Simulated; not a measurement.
**WO3 at a changed volume — field gradients at the nuclei**

The cell is a diffraction structure from the COD, relaxed with PBE at fixed cell and then changed (volume scaled by 0.95).

```
W O
1.0
     7.17428    0.00000    0.00000
    -3.58714    6.21311    0.00000
     0.00000    0.00000    3.83290
W O
3 9
Direct
  0.50000 0.00000 0.00000
  0.50000 0.50000 0.00000
  0.00000 0.50000 0.00000
  0.50000 0.00000 0.50000
  0.50000 0.50000 0.50000
  0.00000 0.50000 0.50000
  0.21157 0.42313 0.00000
  0.78843 0.21157 0.00000
  0.57687 0.78843 0.00000
  0.78843 0.57687 0.00000
  0.21157 0.78843 0.00000
  0.42313 0.21157 0.00000
```

Sites (sets of like atoms) are named by element and the number of their first atom in this list.

Computed with an electronic-structure code: DFT, PBE, plane waves and PAW (field gradients read without the response of the frozen cores, which leaves them typically 4 to 6 % off), scalar-relativistic, 420 eV cutoff, Γ-centred 4×4×6 k-points, Fermi–Dirac smearing 0.02 eV.

C_Q = eQV_zz/h, which is 24.18 MHz for Q = 1 b and V_zz = 10²¹ V/m²; η = (V_xx − V_yy)/V_zz. Directions are in the Cartesian axes of the cell vectors above, for the atom listed; none is given where the gradient is under 0.02 or η is above 0.95.

```tsv
site	first atom	first shell	V_zz (10²¹ V/m²)	η	direction of V_zz (x, y, z)
W	1	6 O at 1.86–1.92 Å	20.1	0.38	0.00 0.00 1.00
O4	4	2 W at 1.92 Å, angle 180°	3.87	0.03	0.00 0.00 1.00
O7	7	2 W at 1.86 Å, angle 150°	1.40	0.15	1.00 0.00 0.00
```

At O4 V_zz points along the line of its two bonds (within 1°). At O7 V_zz runs parallel to the line that joins its two neighbours (within 1°).

Without spin–orbit coupling the gradients at and beside W can be off by some per cent, at some sites by more. At this changed cell the PBE pressure is 16 GPa. The atoms aren't relaxed in the changed cell (largest force 0.6 eV/Å).

The run took 15 s of wall time (15 s of CPU time) and 0.52 GiB at its peak, on 1 thread of Intel Xeon Platinum 8259CL CPU @ 2.50GHz (Skylake/Cascade Lake) (x86_64; 16 cores open to the job, memory cap 3.0 GiB, no GPU), a shared host with a load of 0.3 a core.
